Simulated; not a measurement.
Input

```yaml
crystal:
  lattice:
    - [0.0, 2.3265189858, 2.3265189858]
    - [2.3265189858, 0.0, 2.3265189858]
    - [2.3265189858, 2.3265189858, 0.0]
  atoms:
    - { symbol: Sc, position: [0.0, 0.0, 0.0] }
hamiltonian:
  xc: r2scan
  pseudopotentials:
    kind: paw_fr
    paw:
      Sc: "pseudopotentials/Sc.paw"
basis:
  ecutwfc: 500
  fft_grid_basis: typed
kpoints:
  mp_grid: { grid: [12, 12, 12], shift: [0, 0, 0] }
magnetization:
  noncollinear: true
  spin_orbit: true
scf:
  occupations: { method: fermi_dirac, width: 0.1 }
```

and its output:

```
Engine: dft, x86_64-unknown-linux-gnu
Pseudopotentials: kind: paw_fr
Pseudopotential: Sc, paw_fr, valence charge 11, recommended cutoff 500 eV (meta_gga) 
Functional definition: r2SCAN
  parameter k0 = 0.174
  parameter k1 = 0.065
  parameter a1 = 4.9479
  exchange = r2scan_x(k0 = k0, k1 = k1, a1 = a1)
  correlation = r2scan_c
non-collinear run that drives no moment, with spin-orbit: no starting moment large enough to seed its density (crystal.atoms[].spin), no starting occupations that ask for one, no magnetisation constraint and no magnetic field, so the semilocal B_xc is pinned to zero
Crystal: 1 atoms, lattice volume = 25.185 Å³
Basis set: ecut = 500 eV, 609 PW (Γ), exchange–correlation on 96×96×96 points (64 copies of the dense FFT grid, shifted against one another)
Bands: 20, of which v1, the nominal top of the filled ones, is band 11 counted from 1 (10 counted from 0)
Symmetry: 48 space group operations + 48 with time reversal
Magnetic group: BNS 225.117 (UNI 1619), of the structure as read, at distance tolerance 2.9e-5 Å
k-points: 72 of 1728
Projection manifold: j_resolved (fully-relativistic pseudo-atomic orbitals)
Non-local potential: Sc, projectors of the file, l = 0: 3, l = 1: 4, l = 2: 6, l = 3: 2
PAW form: soft (Blöchl's): semilocal exchange-correlation on the pseudo side does not see the compensation charge
PAW frozen core: Sc, regenerated for the run's functional (the file was generated under x = pbe(κ = 0.804, μ = 0.2195149727645171), c = pbe(β = 0.06672455060314922))
PAW one-centre angular grid: Sc, 590 points (default); XC on 303 of its mesh's 2593 points in the sphere
Initial density: superposition of atomic densities (chi_scale 0.1, normalization cell)
Initial wavefunctions: pseudopotential atomic-orbital guess
Functional: x = r2scan, c = r2scan; τ floored in thin density (d = 2e-4 eV/Å³)
iter 1 solved again at ethr=2.50e-3 eV; its pass at ethr=3.10e-3 eV (dr2=2.75e-1 eV) is discarded
SCF iter   1: F=—  HF=-2139.904587 eV  |F-HF|=—  |Δ(HF+E_count)|=         —  Δρ=2.88e-2  dr2=2.83e-1  dr2_τ=8.17e-4  dr2_m=0.00e0 (ungated)  ethr=2.50e-3  |M|=0.00e0 ∫|m|=0.00e0 μB  |m|>n=0.0e0 m-floor=0.0e0 τ_xc=0.0e0  β_m=0.30  ⟨swp⟩=1.0  Hψ=5194  notcnv=0
SCF iter   2: F=—  HF=-2139.906995 eV  |F-HF|=—  |Δ(HF+E_count)|=   2.41e-3  Δρ=2.02e-2  dr2=1.47e-1  dr2_τ=1.75e-4  dr2_m=0.00e0 (ungated)  ethr=2.50e-3  |M|=0.00e0 ∫|m|=0.00e0 μB  |m|>n=0.0e0 m-floor=0.0e0 τ_xc=0.0e0  β_m=0.63  ⟨swp⟩=2.1  Hψ=1019  notcnv=0
SCF iter   3: F=—  HF=-2139.868185 eV  |F-HF|=—  |Δ(HF+E_count)|=   3.88e-2  Δρ=3.19e-3  dr2=1.37e-3  dr2_τ=9.13e-5  dr2_m=0.00e0 (ungated)  ethr=1.34e-3  |M|=0.00e0 ∫|m|=0.00e0 μB  |m|>n=0.0e0 m-floor=0.0e0 τ_xc=0.0e0  β_m=0.71  ⟨swp⟩=2.8  Hψ=1430  notcnv=0
SCF iter   4: F=—  HF=-2139.869252 eV  |F-HF|=—  |Δ(HF+E_count)|=   1.07e-3  Δρ=7.74e-4  dr2=1.61e-4  dr2_τ=4.29e-7  dr2_m=0.00e0 (ungated)  ethr=1.25e-5  |M|=0.00e0 ∫|m|=0.00e0 μB  |m|>n=0.0e0 m-floor=0.0e0 τ_xc=0.0e0  β_m=0.77  ⟨swp⟩=2.0  Hψ=1383  notcnv=0  defer=6
SCF iter   5: F=—  HF=-2139.869316 eV  |F-HF|=—  |Δ(HF+E_count)|=   6.38e-5  Δρ=9.67e-5  dr2=8.27e-7  dr2_τ=4.24e-8  dr2_m=0.00e0 (ungated)  ethr=1.46e-6  |M|=0.00e0 ∫|m|=0.00e0 μB  |m|>n=0.0e0 m-floor=0.0e0 τ_xc=0.0e0  β_m=0.88  ⟨swp⟩=2.5  Hψ=1060  notcnv=0  defer=6
SCF iter   6: F=—  HF=-2139.869319 eV  |F-HF|=—  |Δ(HF+E_count)|=   2.84e-6  Δρ=2.24e-5  dr2=1.95e-7  dr2_τ=2.94e-9  dr2_m=0.00e0 (ungated)  ethr=9.09e-10  |M|=0.00e0 ∫|m|=0.00e0 μB  |m|>n=0.0e0 m-floor=0.0e0 τ_xc=0.0e0  β_m=0.82  ⟨swp⟩=3.0  Hψ=1543  notcnv=0
SCF iter   7: F=-2139.869319 eV  HF=-2139.869319 eV  |F-HF|=2.78e-9  |Δ(HF+E_count)|=   7.09e-9  Δρ=4.58e-6  dr2=7.67e-9  dr2_τ=4.10e-11  dr2_m=0.00e0 (ungated)  ethr=9.09e-10  |M|=0.00e0 ∫|m|=0.00e0 μB  |m|>n=0.0e0 m-floor=0.0e0 τ_xc=0.0e0  ⟨swp⟩=2.0  Hψ=1407  notcnv=0
SCF 1 converged in 7 iterations: F = -2139.869319 eV  dr2 = 7.67e-9
SCF converged after 7 iterations
Magnetization: |M| = 0.0000 μB,  M = (+0.0000, +0.0000, +0.0000) μB
Absolute magnetization: 0.0000 μB (∫|m|)
  site 0: m = (+0.0000, +0.0000, +0.0000) μB, |m| = 0.0000 μB  (R = 1.36 Å)
Free energy (F): -2139.869319 eV
Harris-Foulkes:  -2139.869319 eV  (|F-HF|=2.78e-9)
Internal energy: -2139.808232 eV  (E = F + TS)
E sigma→0 (E₀):  -2139.838775 eV
Entropy (-TS):   -0.061087 eV (-61.087 meV/atom)
Fermi energy:    9.103770 eV
--- Per-component energies (eV) ---
  E_band       = -182.776705
  E_kinetic    = 259.779969
  E_local      = -848.231037  (includes V_loc(G=0)·N_el)
  E_nonlocal   = 81.893007
  E_hartree    = 288.374814
  E_xc         = -99.715915
  E_vxc        = -140.957503  (∫ρ·V_xc dr)
  E_paw        = -963.256689  (= ΣΔE_a)
  E_vpaw       = -121.331591  (= ΣTr[D̂ρ^β])
  E_aug_tail   = 0.000005  (compensation charges beyond the density's cutoff)
  E_vtau       = 9.318072  (kinetic-family band-sum trace: ∫τ·v_τ [+ j·A + Jᵃ·Aᵃ] dr)
  E_ewald      = -858.414121
  E_core_change = -0.238265  (= ΣΔE_core)
  E_smearing   = -0.061087  (= −TS)
  E_closure    = 0.000000  (closes the sum)
  Σ components = -2139.869319   (vs F -2139.869319, Δ=0.00e0)
```

Launched by

```sh
dft run input.yaml --threads 1 --pin off --max-ram 3584MiB --backend cpu --events-out ev --progress --plain --runs-dir out
```

On 1 thread of Intel(R) Xeon(R) Platinum 8259CL CPU @ 2.50GHz (Skylake/Cascade Lake) (shared host) this took about 15 s of wall time and 14 s of CPU time.
